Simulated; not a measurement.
## TiO: settings compared

The command:

```bash
dft run input.yaml --threads 1 --pin off --max-ram 2560MiB --backend cpu --events-out ev --progress --plain --runs-dir out
```

input.yaml:

```yaml
crystal:
  lattice:
    - [2.30316145, 2.30316145, 0.0]
    - [-2.30316145, 2.30316145, 0.0]
    - [0.0, 0.0, 4.60632291]
  atoms:
    - { symbol: Ti, position: [0.0, 0.0, 0.0], spin: 0.7 }
    - { symbol: Ti, position: [0.5, 0.5, 0.5], spin: -0.7 }
    - { symbol: O, position: [0.0, 0.0, 0.5] }
    - { symbol: O, position: [0.5, 0.5, 0.0] }
kpoints:
  mp_grid: { grid: [6, 6, 4], shift: [0, 0, 0] }
magnetization:
  spin_polarized: true
scf:
  occupations: { method: fermi_dirac, width: 0.0859 }
hamiltonian:
  pseudopotentials: { kind: paw }
  xc: pbe
basis:
  ecutwfc: 420
output:
  forces: true
  stress: true
  eigenvalues: true
relax:
  max_steps: 40
  cell: {}
```

Origin of the cell: a known structure type with other elements, at an estimated volume, so it need not be a known compound.

Output of this run (shortened):

```
SCF iter   1: F=—  HF=-6137.063060 eV  Δρ=4.92e-2  dr2=3.75e0  dr2_m=2.79e-2  M=0.000 μB ∫|m|=1.325 μB
SCF iter   2: F=—  HF=-6137.149426 eV  Δρ=2.39e-2  dr2=7.94e-1  dr2_m=1.68e-2  M=0.000 μB ∫|m|=1.341 μB  defer=2
SCF iter   3: F=—  HF=-6137.312402 eV  Δρ=8.69e-3  dr2=7.36e-2  dr2_m=4.87e-3  M=0.000 μB ∫|m|=1.382 μB  defer=2
SCF iter   4: F=—  HF=-6137.337485 eV  Δρ=5.63e-3  dr2=3.74e-3  dr2_m=1.31e-2  M=0.000 μB ∫|m|=1.630 μB  defer=2
SCF iter   5: F=—  HF=-6137.338345 eV  Δρ=3.47e-3  dr2=1.07e-3  dr2_m=5.05e-3  M=0.000 μB ∫|m|=1.698 μB  defer=2
[… 2 lines left out …]
SCF iter   8: F=—  HF=-6137.339211 eV  Δρ=5.20e-5  dr2=1.23e-6  dr2_m=8.93e-7  M=0.000 μB ∫|m|=1.825 μB  defer=2
SCF iter   9: F=—  HF=-6137.339211 eV  Δρ=2.09e-5  dr2=1.75e-7  dr2_m=1.25e-7  M=0.000 μB ∫|m|=1.826 μB  defer=2
SCF iter  10: F=—  HF=-6137.339211 eV  Δρ=5.98e-6  dr2=1.42e-8  dr2_m=9.34e-9  M=0.000 μB ∫|m|=1.826 μB  defer=2
SCF iter  11: F=—  HF=-6137.339211 eV  Δρ=3.86e-6  dr2=1.31e-8  dr2_m=3.75e-9  M=0.000 μB ∫|m|=1.826 μB
SCF iter  12: F=-6137.339211 eV  HF=-6137.339211 eV  Δρ=9.08e-7  dr2=1.07e-9  dr2_m=9.62e-11  M=0.000 μB ∫|m|=1.826 μB
relax step   1: F+E_penalty+E_count = -6137.339211 eV  Δ(F+E_penalty+E_count) = +0.000e0 eV  max|allowed force component| = 0.0 eV/Å  Δτ_max = 0.0000 Å  P = -27.012 GPa  Ω = 48.869 Å³  (12 SC […]
relax step   2: F+E_penalty+E_count = -6138.242310 eV  Δ(F+E_penalty+E_count) = -9.031e-1 eV  max|allowed force component| = 0.0 eV/Å  Δτ_max = 0.0000 Å  P = -12.148 GPa  Ω = 42.098 Å³  energ […]
WARN: the starting moments were not kept: the SCF closed with an absolute magnetisation of 1.6e-4 μB, where they sum to 1.4 μB in size (2 sites). That is at most 0.1 of that sum. Measured as […]
relax step   3: F+E_penalty+E_count = -6138.319495 eV  Δ(F+E_penalty+E_count) = -7.718e-2 eV  max|allowed force component| = 0.0 eV/Å  Δτ_max = 0.0000 Å  P = +10.023 GPa  Ω = 37.821 Å³  energ […]
relax step   4: F+E_penalty+E_count = -6138.360060 eV  Δ(F+E_penalty+E_count) = -4.057e-2 eV  max|allowed force component| = 0.0 eV/Å  Δτ_max = 0.0000 Å  P = -1.137 GPa  Ω = 39.642 Å³  energy […]
relax step   5: F+E_penalty+E_count = -6138.361584 eV  Δ(F+E_penalty+E_count) = -1.523e-3 eV  max|allowed force component| = 0.0 eV/Å  Δτ_max = 0.0000 Å  P = -0.082 GPa  Ω = 39.449 Å³  energy […]
relax step   6: F+E_penalty+E_count = -6138.361648 eV  Δ(F+E_penalty+E_count) = -6.459e-5 eV  max|allowed force component| = 0.0 eV/Å  Δτ_max = 0.0000 Å  P = +0.001 GPa  Ω = 39.434 Å³  energy […]
relax step   7: F+E_penalty+E_count = -6138.348262 eV  Δ(F+E_penalty+E_count) = +1.339e-2 eV  max|allowed force component| = 0.0 eV/Å  Δτ_max = 0.0000 Å  P = -0.600 GPa  Ω = 39.434 Å³  stress off target by 6.02e-1 GPa […]
relax step   8: F+E_penalty+E_count = -6138.348886 eV  Δ(F+E_penalty+E_count) = -6.242e-4 eV  max|allowed force component| = 0.0 eV/Å  Δτ_max = 0.0000 Å  P = +0.007 GPa  Ω = 39.327 Å³  energy […]
relax step   9: F+E_penalty+E_count = -6138.348447 eV  Δ(F+E_penalty+E_count) = +4.393e-4 eV  max|allowed force component| = 0.0 eV/Å  Δτ_max = 0.0000 Å  P = -0.005 GPa  Ω = 39.327 Å³  stress off target by 8.33e-3 GPa […]
the starting moments were not kept: the SCF closed with an absolute magnetisation of 3.4e-5 μB, where they sum to 1.4 μB in size (2 sites). That is at most 0.1 of that sum.
SCF 9 converged in 7 iterations: F = -6138.348447 eV  dr2 = 3.86e-11
basis re-selected at this cell: Δ(F+E_penalty+E_count) = +4.393e-4 eV, ΔP = -0.012 GPa vs the last step (what re-selecting the basis moved, of the pressure what is left beyond the Pulay corre […]
SCF converged after 7 iterations
Magnetization: 0.0000 μB (18.0000 up, 18.0000 down)
Absolute magnetization: 0.0000 μB (∫|ρ↑−ρ↓|, with the PAW one-centre terms)
Spin contamination: 0.0000 ħ² per cell (⟨S²⟩ above its minimum at these occupations)
Per-site moments (μB) at R_I (Å): [(1.234e-5, 0.881790), (-1.234e-5, 0.881790), (1.197e-7, 0.881790), (-1.197e-7, 0.881790)]
Free energy (F): -6138.348447 eV
Harris-Foulkes:  -6138.348447 eV  (|F-HF|=3.64e-11)
Internal energy: -6138.264056 eV  (E = F + TS)
E sigma→0 (E₀):  -6138.306251 eV
Entropy (-TS):   -0.084391 eV (-21.098 meV/atom)
Fermi energy:    17.421058 eV
--- Per-component energies (eV) ---
  E_band       = -197.747026
  E_kinetic    = 904.222471
  E_local      = -1831.098951  (includes V_loc(G=0)·N_el)
  E_nonlocal   = 115.289026
  E_hartree    = 732.959581
  E_xc         = -345.130008
  E_vxc        = -436.061258  (∫ρ·V_xc dr)
  E_paw        = -2413.530521  (= ΣΔE_a)
  E_vpaw       = -416.022488  (= ΣTr[D̂ρ^β])
  E_aug_tail   = 0.005053  (compensation charges beyond the density's cutoff)
  E_ewald      = -3300.980708
  E_smearing   = -0.084391  (= −TS)
  Σ components = -6138.348447   (vs F -6138.348447, Δ=0.00e0)
--- Forces (eV/Å), atoms counted from 1 ---
  atom   1  Ti     0.000000     0.000000     0.000000
  atom   2  Ti     0.000000     0.000000     0.000000
  atom   3  O     -0.000000     0.000000     0.000000
  atom   4  O     -0.000000    -0.000000     0.000000
  max |Σ_I F_I| component: 0.0 eV/Å
--- Stress (GPa, compression-positive) ---
       -0.002902       0.000000       0.000000
        0.000000      -0.002902       0.000000
        0.000000       0.000000      -0.008330
  P = ⅓ Tr σ = -0.0047 GPa (-0.047 kbar)
--- Relaxed structure (7 steps of the walk, 7 accepted, 2 SCFs on fresh bases) ---
  F+E_penalty+E_count = -6138.348447 eV   max|allowed force component| = 0.0 eV/Å   (the final SCF, on the basis selected at the relaxed cell)
  cell:  # Å, volume = 39.3267 Å³
    - [2.144586, 2.144586, 0.0]
    - [-2.144586, 2.144586, 0.0]
    - [0.0, 0.0, 4.275345]
  atoms:
    - { symbol: Ti, position: [0.0, 0.0, 0.0] }
    - { symbol: Ti, position: [0.5, 0.5, 0.5] }
    - { symbol: O, position: [0.0, 0.0, 0.5] }
    - { symbol: O, position: [0.5, 0.5, 0.0] }
```

The same input was run again with these changes:

1. `hamiltonian.pseudopotentials` { kind: paw } → { kind: nc }; `basis.ecutwfc` 420 → "33.1 Ry"; `kpoints.mp_grid.grid` [6, 6, 4] → [3, 3, 2]
2. `magnetization` { spin_polarized: true } → { spin_polarized: true } (starts: small); `kpoints.mp_grid.grid` [6, 6, 4] → [9, 9, 6]; typed moments: Ti1 0.2, Ti2 0.2, O3 0.2, O4 0.2
3. `kpoints.mp_grid.grid` [6, 6, 4] → [9, 9, 6]
4. `hamiltonian.hubbard` default → { sites: [{ species: Ti, l: d, u_eff: 5.0 }], double_counting: fll }

```csv
run,end,SCF iterations,volume (Å³/atom),max force component (eV/Å),gap on mesh (eV),moment (μB),ΔE(σ→0) (meV/atom)
base,converged,87,9.83,0.000,none,0.00,0
1,relaxation steps ran out,409,–,–,–,–,–
2,converged,65,9.82,0.000,none,0.00,-13.18
3,converged,76,9.82,0.000,none,0.00,-13.19
4,converged,187,11.89,0.000,1.45,0.00,–
```

Energies are compared only where functional, datasets, charge and starting cell are the same.

Caveats of the base run: a starting moment was lost; no moments, though an odd count or open d shells may carry them; the k mesh is coarse if the cell is a metal; the relaxation held the start's symmetry, so the end may be a saddle point.

Run 4: one start, so the magnetic state may not be the lowest; the end state was compared with a single point and may differ.

The base run ran for 37 s on 1 thread of Arm Neoverse V1 (shared host), peak memory 0.37 GiB, from the program's own first density.
